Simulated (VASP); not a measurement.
## VASP 6.6.1, r²SCAN single-point calculation, BeTe (strained zincblende)

INCAR

```
LASPH = .TRUE.
ENCUT = 520
LCHARG = .FALSE.
LREAL = .FALSE.
NBANDS = 11
ALGO = Normal
NELM = 120
ISMEAR = 0
PREC = Accurate
EDIFF = 1E-7
METAGGA = R2SCAN
LWAVE = .FALSE.
IBRION = -1
NSW = 0
ISIF = 2
SIGMA = 0.01
```

KPOINTS

```
KPOINTS created by Atomic Simulation Environment
0
Gamma
8 8 8
0 0 0
```

KPOINTS_OPT

```
special points
6
Reciprocal
0.0000000000 0.0000000000 0.0000000000 1
-0.5000000000 -0.5000000000 0.0000000000 1
-0.3750000000 -0.3750000000 0.2500000000 1
-0.3750000000 0.0000000000 0.3750000000 1
0.0000000000 0.0000000000 0.5000000000 1
-0.5000000000 -0.2500000000 0.2500000000 1
```

POSCAR

```
Be Te
 1.0000000000000000
     0.0132607153000000    2.8280240819000002    2.8280240819000002
     2.8280240819000002    0.0132607153000000    2.8280240819000002
     2.8280240819000002    2.8280240819000002    0.0132607153000000
 Be  Te
   1   1
Cartesian
  0.0014825449886122  0.0014825449886122  0.0014825449886122
  1.4158446747863880  1.4158446747863880  1.4158446747863878
```

VASP ran with the recommended PBE PAW datasets (8 valence electrons in the cell).

Command

```
mpirun -np 1 vasp_std
```

OSZICAR

```
N       E                     dE             d eps       ncg     rms          rms(c)
DAV:   1    -0.405055556666E+01   -0.40506E+01   -0.33583E+03  1430   0.599E+02
DAV:   2    -0.306539948800E+02   -0.26603E+02   -0.25551E+02  1824   0.957E+01
DAV:   3    -0.317772162730E+02   -0.11232E+01   -0.11215E+01  1872   0.207E+01
DAV:   4    -0.317870185514E+02   -0.98023E-02   -0.98011E-02  1696   0.222E+00
DAV:   5    -0.317872007331E+02   -0.18218E-03   -0.18218E-03  1810   0.296E-01    0.462E+00
DAV:   6    -0.306824184930E+02    0.11048E+01   -0.17278E-01  1541   0.266E+00    0.330E+00
DAV:   7    -0.306843775668E+02   -0.19591E-02   -0.14271E-01  1684   0.209E+00    0.383E-01
DAV:   8    -0.306828896181E+02    0.14879E-02   -0.73640E-03  1706   0.437E-01    0.385E-01
DAV:   9    -0.306834395894E+02   -0.54997E-03   -0.80712E-04  1660   0.197E-01    0.169E-01
DAV:  10    -0.306835078996E+02   -0.68310E-04   -0.12168E-04  1735   0.665E-02    0.393E-02
DAV:  11    -0.306835129220E+02   -0.50223E-05   -0.14023E-05  1699   0.297E-02    0.212E-02
DAV:  12    -0.306835137431E+02   -0.82116E-06   -0.58910E-07  1604   0.539E-03    0.226E-03
DAV:  13    -0.306835139604E+02   -0.21723E-06   -0.26211E-07  1683   0.241E-03    0.645E-04
DAV:  14    -0.306835139502E+02    0.10191E-07   -0.69482E-09   823   0.578E-04
   1 F= -.30683514E+02 E0= -.30683514E+02  d E =-.104105E-69
       N       E                     dE             ncg
DAV:   1     0.110556190795E+04   -0.12455E+04      132
DAV:   2     0.936257376974E+03   -0.16930E+03      153
DAV:   3     0.929726398950E+03   -0.65310E+01      189
DAV:   4     0.929669413292E+03   -0.56986E-01      159
DAV:   5     0.929668083646E+03   -0.13296E-02      167
DAV:   6     0.929668042678E+03   -0.40968E-04      183
DAV:   7     0.929668041493E+03   -0.11852E-05      170
DAV:   8     0.929668041444E+03   -0.48980E-07      162
```

From OUTCAR

```
k-points           NKPTS =     65   k-points in BZ     NKDIM =     65   number of bands    NBANDS=     11

   NELECT =       8.0000    total number of electrons

   dimension x,y,z NGX =    30 NGY =   30 NGZ =   30
   dimension x,y,z NGXF=    60 NGYF=   60 NGZF=   60

  energy-cutoff  :      520.00
  volume of cell :       44.92
      direct lattice vectors                 reciprocal lattice vectors
     0.013260715  2.828024082  2.828024082    -0.178050320  0.177219332  0.177219332
     2.828024082  0.013260715  2.828024082     0.177219332 -0.178050320  0.177219332
     2.828024082  2.828024082  0.013260715     0.177219332  0.177219332 -0.178050320

 k-points in reciprocal lattice and weights: KPOINTS created by Atomic Simulation Env
   0.00000000  0.00000000  0.00000000       0.002
   0.12500000  0.00000000 -0.00000000       0.012
   0.25000000  0.00000000 -0.00000000       0.012
   0.37500000  0.00000000  0.00000000       0.012
   0.50000000  0.00000000 -0.00000000       0.006
   0.12500000  0.12500000  0.00000000       0.012
   0.25000000  0.12500000  0.00000000       0.023
   0.37500000  0.12500000  0.00000000       0.023
   ...

 E-fermi :   5.0150

 k-point     1 :       0.0000    0.0000    0.0000
  band No.  band energies     occupation
      1      -7.8750      2.00000
      2       4.8353      2.00000
      3       4.8924      2.00000
      4       4.8924      2.00000
      5       8.8395      0.00000
      6       8.9182      0.00000
      7       8.9182      0.00000
      8       9.3468      0.00000
      9      13.9028      0.00000
     10      15.6083      0.00000
     11      15.6083      0.00000

 k-point     2 :       0.1250    0.0000   -0.0000
  band No.  band energies     occupation
      1      -7.7181      2.00000
      2       3.5661      2.00000
      3       4.6057      2.00000
      4       4.6507      2.00000
      5       8.8784      0.00000
      6       9.2168      0.00000
      7       9.2742      0.00000
      8      10.5786      0.00000
      9      14.3669      0.00000
     10      14.6970      0.00000
     11      14.7315      0.00000

 k-point     3 :       0.2500    0.0000   -0.0000
  band No.  band energies     occupation
      1      -7.2843      2.00000
      2       1.4865      2.00000
      3       4.1592      2.00000
      4       4.1937      2.00000
      5       8.6450      0.00000
      6       9.7696      0.00000
      7       9.8186      0.00000
      8      12.5664      0.00000
      9      14.4041      0.00000
     10      14.4846      0.00000
     11      14.6672      0.00000

 k-point     4 :       0.3750    0.0000    0.0000
  band No.  band energies     occupation
      1      -6.7296      2.00000
      2      -0.1780      2.00000
      3       3.8126      2.00000
      4       3.8384      2.00000
      5       8.4556      0.00000
      6       9.9016      0.00000
      7       9.9397      0.00000
      8      13.3883      0.00000
      9      15.3744      0.00000
     10      15.5600      0.00000
     11      15.6363      0.00000

 k-point     5 :       0.5000    0.0000   -0.0000
  band No.  band energies     occupation
      1      -6.4384      2.00000
      2      -0.8518      2.00000
      3       3.6876      2.00000
      4       3.7103      2.00000
      5       8.3881      0.00000
      6       9.8642      0.00000
      7       9.9004      0.00000
      8      13.3337      0.00000
      9      16.6131      0.00000
     10      17.0923      0.00000
     11      17.2154      0.00000

 k-point     6 :       0.1250    0.1250    0.0000
  band No.  band energies     occupation
      1      -7.6665      2.00000
      2       3.7788      2.00000
      3       4.1848      2.00000
      4       4.2285      2.00000
      5       8.5115      0.00000
      6       9.8621      0.00000
      7       9.9033      0.00000
      8      10.3003      0.00000
      9      13.5611      0.00000
     10      14.7555      0.00000
     11      15.8663      0.00000

 k-point     7 :       0.2500    0.1250    0.0000
  band No.  band energies     occupation
      1      -7.3238      2.00000
      2       2.1076      2.00000
      3       3.6834      2.00000
      4       3.8860      2.00000
      5       8.6288      0.00000
      6       9.9274      0.00000
      7      10.6482      0.00000
      8      11.2125      0.00000
      9      13.9262      0.00000
     10      15.4675      0.00000
     11      15.6417      0.00000

 k-point     8 :       0.3750    0.1250    0.0000
  band No.  band energies     occupation
      1      -6.7962      2.00000
      2       0.3781      2.00000
      3       3.3631      2.00000
      4       3.3907      2.00000
      5       8.7992      0.00000
      6      10.0034      0.00000
      7      10.8295      0.00000
      8      11.9318      0.00000
      9      15.3306      0.00000
     10      15.7978      0.00000
     11      16.3907      0.00000

 k-point     9 :       0.5000    0.1250   -0.0000
  band No.  band energies     occupation
      1      -6.3793      2.00000
      2      -0.6275      2.00000
      3       2.9421      2.00000
      4       3.3798      2.00000
      5       8.8287      0.00000
      6       9.9767      0.00000
      7      10.5681      0.00000
      8      13.3646      0.00000
      9      15.2651      0.00000
     10      17.0298      0.00000
     11      17.2084      0.00000

 k-point    10 :      -0.3750    0.1250    0.0000
  band No.  band energies     occupation
      1      -6.4778      2.00000
      2      -0.4070      2.00000
      3       2.7767      2.00000
      4       3.6559      2.00000
      5       8.9775      0.00000
      6      10.0805      0.00000
      7      10.2901      0.00000
      8      13.5546      0.00000
      9      15.0703      0.00000
     10      15.4133      0.00000
     11      17.2626      0.00000

 k-point    11 :      -0.2500    0.1250    0.0000
  band No.  band energies     occupation
      1      -6.9799      2.00000
      2       0.8954      2.00000
      3       2.9466      2.00000
      4       4.1301      2.00000
      5       9.1994      0.00000
      6       9.9262      0.00000
      7      10.2590      0.00000
      8      12.2666      0.00000
      9      13.6934      0.00000
     10      15.4601      0.00000
     11      16.6601      0.00000

 k-point    12 :      -0.1250    0.1250    0.0000
  band No.  band energies     occupation
      1      -7.4665      2.00000
      2       2.5561      2.00000
      3       3.5868      2.00000
      4       4.5795      2.00000
      5       9.2674      0.00000
      6       9.3820      0.00000
      7       9.7353      0.00000
      8      11.4802      0.00000
      9      13.6717      0.00000
     10      14.7409      0.00000
     11      15.4416      0.00000

 k-point    13 :       0.2500    0.2500    0.0000
  band No.  band energies     occupation
      1      -7.0863      2.00000
      2       1.9135      2.00000
      3       3.1271      2.00000
      4       3.1779      2.00000
      5       7.8551      0.00000
      6       9.7207      0.00000
      7      11.8609      0.00000
      8      11.8761      0.00000
      9      14.2560      0.00000
     10      16.4726      0.00000
     11      16.6404      0.00000

 k-point    14 :       0.3750    0.2500    0.0000
  band No.  band energies     occupation
      1      -6.6451      2.00000
      2       0.7718      2.00000
      3       2.5639      2.00000
      4       2.7905      2.00000
      5       7.9962      0.00000
      6       9.5395      0.00000
      7      12.1760      0.00000
      8      12.4950      0.00000
      9      16.0388      0.00000
     10      17.0486      0.00000
     11      17.2887      0.00000

 k-point    15 :       0.5000    0.2500    0.0000
  band No.  band energies     occupation
      1      -6.2160      2.00000
      2      -0.1320      2.00000
      3       1.8070      2.00000
      4       2.7749      2.00000
      5       8.2004      0.00000
      6      10.9546      0.00000
      7      11.9465      0.00000
      8      12.2739      0.00000
      9      16.0036      0.00000
     10      17.3512      0.00000
     11      18.1744      0.00000

 k-point    16 :      -0.3750    0.2500   -0.0000
  band No.  band energies     occupation
      1      -6.1511      2.00000
      2      -0.2162      2.00000
      3       1.3566      2.00000
      4       3.0815      2.00000
      5       8.5176      0.00000
      6      11.7038      0.00000
      7      11.8130      0.00000
      8      13.2004      0.00000
      9      14.0240      0.00000
     10      15.0966      0.00000
     11      18.2613      0.00000

 ...

  Total        0.1809536      0.1809536      0.1809536     -0.0703294     -0.0703294     -0.0703294
  in kB        6.4545184      6.4545184      6.4545184     -2.5086142     -2.5086142     -2.5086142
  external PRESSURE =       6.4545184 kB  Pullay stress =       0.0000000 kB

 POSITION                                       TOTAL-FORCE (eV/Angst)
 -----------------------------------------------------------------------------------
      0.00148      0.00148      0.00148         0.000427      0.000427      0.000427
      1.41584      1.41584      1.41584        -0.000427     -0.000427     -0.000427
 -----------------------------------------------------------------------------------
    total drift:                               -0.000041     -0.000041     -0.000041

  FREE ENERGIE OF THE ION-ELECTRON SYSTEM (eV)
  ---------------------------------------------------
  free  energy   TOTEN  =       -30.6835139502 eV

  energy  without entropy=      -30.6835139502  energy(sigma->0) =      -30.68351395
```

```
gap between bands v and c : 2.33 eV
least direct gap          : 3.95 eV
pressure                  : 0.6 GPa
```

Band v is the last that the valence electrons fill when counted band by band, and c is the next.

The run took about 2.7 min on one core of a shared host (Intel Xeon Platinum 8488C) and held 0.19 GiB at most.
